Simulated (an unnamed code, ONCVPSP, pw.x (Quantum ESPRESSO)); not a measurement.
# From atom to crystal: ONCV potential for Co

- Element: cobalt
- Generator: ONCVPSP 4.0.1.1 (patched build)
- Type: optimised norm-conserving Vanderbilt (ONCV)
- Functional: PBE
- Relativity: scalar-relativistic
- Frozen core: [Ar]
- Valence charge: 9
- Reference configuration: 3d7 4s2
- Partial waves: 4s: rc 2.50 bohr, ncon 4, nbas 7, qcut 3 1/bohr, 1 projector; p scattering state at 0.25 Ha: rc 2.55 bohr, ncon 4, nbas 7, qcut 2.6 1/bohr, 3 projectors, debl 3 Ha; 3d: rc 1.65 bohr, ncon 4, nbas 9, qcut 10.6 1/bohr, 3 projectors, debl 2.1 Ha
- Local potential: polynomial inside 1.45 bohr (lpopt 3, dvloc0 0 Ha)
- Core correction: Teter function, fcfact 5.25, rcfact 1.35

In the p channel the program set the typed energies aside and used 0.050, 3.050, 6.050 Ha.

Atomic tests: cutoffs needed: 41 Ha and 46 Ha (the cutoffs (Ha) at which the residual kinetic energy of the hardest occupied pseudo-wave falls to 1 and 0.1 mHa per electron); ghost test: no bound ghost flagged; GHOST(+) flagged for s at 8.8 eV, p at 250.6 eV; largest excitation error: -68 meV (all-electron minus pseudo) for 3d6 4s0, out of 4 test configurations.

Crystal test: fcc Co in pw.x 7.5, no spin, 16³ k-points, Fermi–Dirac smearing 0.01 Ry, cutoffs 110/440 Ry. The reference is all-electron LAPW (unnamed code) with the same functional, mesh and smearing; V0 and B0 come from Birch–Murnaghan fits to the pressures at five volumes. Errors are pseudo minus all-electron; Δ is the rms difference of the E(V) curves that follow from these fits, minima aligned, over ±6 % about the mean V0. Mesh and smearing are coarse, so the numbers serve the comparison and aren't converged zero-temperature values; the lattice is a test structure that the element need not adopt. Spin polarisation and strong correlation are left out, which matters for this element.

```json
{"V (Å³/atom)": "9.863", "P all-electron (GPa)": "13.76", "P pseudo (GPa)": "13.90"}
{"V (Å³/atom)": "10.122", "P all-electron (GPa)": "6.11", "P pseudo (GPa)": "6.23"}
{"V (Å³/atom)": "10.382", "P all-electron (GPa)": "-0.50", "P pseudo (GPa)": "-0.41"}
{"V (Å³/atom)": "10.642", "P all-electron (GPa)": "-6.23", "P pseudo (GPa)": "-6.16"}
{"V (Å³/atom)": "10.901", "P all-electron (GPa)": "-11.17", "P pseudo (GPa)": "-11.14"}
```

All-electron: a0 = 3.461 Å (V0 = 10.36 Å³/atom), B0 = 248.3 GPa.

Pseudopotential: mean pressure error (GPa): +0.09; a0 (Å): 3.461; a0 error (%): +0.01; B0 error (%): +0.2; Δ (meV/atom): 0.2. The largest radius (2.55 bohr) exceeds half the bond length (2.31 bohr), so the spheres overlap, which is one possible source of error among others. The generator flags a localised state at positive energy (s at 9 eV).

At the middle volume, how do free energy and pressure move when the wave cutoff is lowered (ecutrho kept at four times it)?

| cutoff (Ry) | shift of F (meV/atom) | shift of P (GPa) |
| --- | --- | --- |
| 50 | +15320.1 | -851.22 |
| 66 | +2135.5 | -205.38 |
| 88 | +42.6 | -8.71 |

The run at the middle volume (145 k-points, 7 iterations) took about 23 s on one core of a shared host (Neoverse-V1, 32 threads, 124 GiB, load 27).
